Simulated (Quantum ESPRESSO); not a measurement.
Here is a Quantum ESPRESSO 7.5 calculation.

The input pw.in:

```
&CONTROL
  calculation = 'scf'
  prefix = 'pwscf'
  outdir = './tmp'
  pseudo_dir = './pseudo'
  tprnfor = .true.
  tstress = .true.
  disk_io = 'nowf'
/
&SYSTEM
  ibrav = 0
  nat = 2
  ntyp = 2
  ecutwfc = 70
  ecutrho = 560
  nbnd = 15
  occupations = 'smearing'
  smearing = 'fd'
  degauss = 0.00367493
/
&ELECTRONS
  conv_thr = 4d-10
  electron_maxstep = 120
  mixing_beta = 0.5
/
ATOMIC_SPECIES
Ga    69.7230 Ga.pbe-dn-kjpaw_psl.1.0.0.UPF
N     14.0070 N.pbe-n-radius_5.UPF
CELL_PARAMETERS angstrom
   2.9806400000    0.0000000000    0.0000000000
  -1.4903200000    2.5813100000    0.0000000000
   0.0000000000    0.0000000000    2.6833700000
ATOMIC_POSITIONS crystal
Ga     0.6529460000    0.3241240000    0.4761810000
N     -0.0209060000   -0.0123390000    0.0056850000
K_POINTS automatic
10 10 10 0 0 0
```

Potentials or basis: SSSP 1.3 efficiency PBE.

The run is started by

```bash
$ OMP_NUM_THREADS=1 pw.x -in pw.in > pw.out
```

Predict the band gap on the k mesh.

none (metal or under the smearing width).

Estimate the pressure.

0.4 GPa.

Forces on the atoms (eV/Å):
```
Ga  -0.060 -0.028 -0.080
N    0.060  0.028  0.080
```

Run time: the PBE single point behind this (2 atoms in its input) took 7.7 min of wall time on one thread of Arm Neoverse V1. The host was shared, so the time is rough.
